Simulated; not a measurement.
An input:

```yaml
crystal:
  lattice:
    - [3.1330283663, 0.0, 0.0]
    - [-1.5665141831, 2.713282156, 0.0]
    - [0.0, 0.0, 4.7776045521]
  atoms:
    - { symbol: As, position: [0.3333333333, 0.6666666667, 0.25] }
    - { symbol: As, position: [0.6666666667, 0.3333333333, 0.75] }
hamiltonian:
  xc: revpbe
  pseudopotentials:
    kind: paw
    paw:
      As: "pseudopotentials/As.paw"
basis:
  ecutwfc: 420
  fft_grid_basis: typed
kpoints:
  mp_grid: { grid: [13, 13, 8], shift: [0, 0, 0] }
magnetization:
  spin_polarized: false
scf:
  occupations: { method: fermi_dirac, width: 0.1 }
  lower_state_search: "off"
output:
  stress: true
  write_density: true
  write_potential: true
  elf: true
  volumetric_format: npy
```

Terminal output

```
Engine: dft, aarch64-unknown-linux-gnu
Pseudopotentials: kind: paw
Pseudopotential: As, paw, valence charge 15, recommended cutoff 420 eV (normal) 
Functional definition: revPBE
  parameter kappa = 1.245
  parameter beta = 0.06672455060314922
  exchange = pbe_x(kappa = kappa, mu = beta*pi^2/3)
  correlation = pbe_c(beta = beta)
Crystal: 2 atoms, lattice volume = 40.613 Å³
Basis set: ecut = 420 eV, 783 PW (Γ)
Bands: 19, of which v1, the nominal top of the filled ones, is band 15 counted from 1 (14 counted from 0)
Symmetry: 24 space group operations
Space group: P63/mmc (ITA 194), of the structure as read, at distance tolerance 3.4e-5 Å
k-points: 105 of 1352
Non-local potential: As, projectors of the file, l = 0: 2, l = 1: 2, l = 2: 3, l = 3: 1
PAW form: soft (Blöchl's): semilocal exchange-correlation on the pseudo side does not see the compensation charge
PAW frozen core: As, regenerated for the run's functional, and the local potential with it (the file was generated under x = pbe(κ = 0.804, μ = 0.2195149727645171), c = pbe(β = 0.06672455060314922))
PAW one-centre angular grid: As, 590 points (default); XC on 64 Gauss nodes
Initial density: superposition of atomic densities (neutral atoms: chi_scale 0, normalization atom), corrected by the library's trained network
Initial wavefunctions: pseudopotential atomic-orbital guess
Functional: x = revpbe(κ = 1.245, μ = 0.2195149727645171), c = pbe(β = 0.06672455060314922)
SCF iter   1: F=—  HF=-9719.540850 eV  |F-HF|=—  |Δ(HF+E_count)|=         —  Δρ=1.89e-3  dr2=6.26e-4  ethr=1.77e-3  ⟨swp⟩=5.2  Hψ=8754  notcnv=0
SCF iter   2: F=—  HF=-9719.540887 eV  |F-HF|=—  |Δ(HF+E_count)|=   3.67e-5  Δρ=1.18e-3  dr2=3.15e-4  ethr=2.09e-6  ⟨swp⟩=2.0  Hψ=4156  notcnv=0
SCF iter   3: F=—  HF=-9719.541137 eV  |F-HF|=—  |Δ(HF+E_count)|=   2.50e-4  Δρ=3.43e-4  dr2=2.08e-5  ethr=1.05e-6  ⟨swp⟩=2.0  Hψ=2503  notcnv=0
SCF iter   4: F=—  HF=-9719.541164 eV  |F-HF|=—  |Δ(HF+E_count)|=   2.78e-5  Δρ=4.29e-5  dr2=4.12e-7  ethr=6.93e-8  ⟨swp⟩=2.0  Hψ=3558  notcnv=0
iter 5 did not close the SCF: its close was put off for the readings that it lacked (scf_convergence_deferred on its scf_iter line)
SCF iter   5: F=-9719.541165 eV  HF=-9719.541165 eV  |F-HF|=3.48e-8  |Δ(HF+E_count)|=   4.40e-7  Δρ=5.19e-6  dr2=1.35e-8  ethr=1.37e-9  ⟨swp⟩=3.0  Hψ=3822  notcnv=0
SCF iter   6: F=-9719.541165 eV  HF=-9719.541165 eV  |F-HF|=7.02e-10  |Δ(HF+E_count)|=   1.71e-8  Δρ=8.83e-7  dr2=3.46e-10  ethr=4.50e-11  ⟨swp⟩=4.2  Hψ=10875  notcnv=0
SCF 1 converged in 6 iterations: F = -9719.541165 eV  dr2 = 3.46e-10
SCF converged after 6 iterations
Free energy (F): -9719.541165 eV
Harris-Foulkes:  -9719.541165 eV  (|F-HF|=7.02e-10)
Internal energy: -9719.500325 eV  (E = F + TS)
E sigma→0 (E₀):  -9719.520745 eV
Entropy (-TS):   -0.040840 eV (-20.420 meV/atom)
Fermi energy:    11.485648 eV
--- Per-component energies (eV) ---
  E_band       = -439.348010
  E_kinetic    = 201.562198
  E_local      = -3020.718159  (includes V_loc(G=0)·N_el)
  E_nonlocal   = -1344.424138
  E_hartree    = 1705.135834
  E_xc         = -157.449299
  E_vxc        = -156.832997  (∫ρ·V_xc dr)
  E_paw        = -3675.588289  (= ΣΔE_a)
  E_vpaw       = 470.792074  (= ΣTr[D̂ρ^β])
  E_aug_tail   = 0.000014  (compensation charges beyond the density's cutoff)
  E_ewald      = -3427.681856
  E_core_change = -0.336629  (= ΣΔE_core)
  E_smearing   = -0.040840  (= −TS)
  E_closure    = 0.000000  (closes the sum)
  Σ components = -9719.541165   (vs F -9719.541165, Δ=0.00e0)
--- Stress (GPa, compression-positive) ---
       -2.752150       0.000000       0.000000
        0.000000      -2.752150      -0.000000
        0.000000      -0.000000      -1.929959
  P = ⅓ Tr σ = -2.4781 GPa (-24.781 kbar)
--- Band table (eV; the first three rows and the last of 105) ---
  k-point 0: bands = ["-24.7302", "-24.7301", "-24.7289", "-24.7289", "-24.7221", "-24.7221", "-24.7203", "-24.7203", "-24.7035", "-24.7035", "-3.0732", "1.6610", "5.3795", "14.4190", "14.4190", "16.2586", "16.2586", "17.6466", "19.5915"]
  k-point 1: bands = ["-24.7301", "-24.7300", "-24.7295", "-24.7295", "-24.7211", "-24.7211", "-24.7205", "-24.7205", "-24.7037", "-24.7037", "-2.9766", "1.1731", "6.0466", "14.4860", "14.4860", "16.1960", "16.1960", "16.9884", "19.6914"]
  k-point 2: bands = ["-24.7301", "-24.7301", "-24.7301", "-24.7300", "-24.7231", "-24.7231", "-24.7170", "-24.7170", "-24.7047", "-24.7047", "-2.6879", "0.2275", "7.5248", "14.6801", "14.6801", "15.3956", "16.0073", "16.0073", "19.9904"]
  k-point 104: bands = ["-24.7359", "-24.7359", "-24.7223", "-24.7223", "-24.7125", "-24.7125", "-24.7087", "-24.7087", "-24.7036", "-24.7036", "2.0717", "2.0717", "6.7097", "6.7097", "8.3351", "8.3351", "15.2120", "15.2120", "21.1462"]
```

Cost: the revPBE equation of state behind this (2 atoms in its input) took 2.7 s of wall time on 2 threads of Arm Neoverse V1. The host was shared, and the program was a development build.
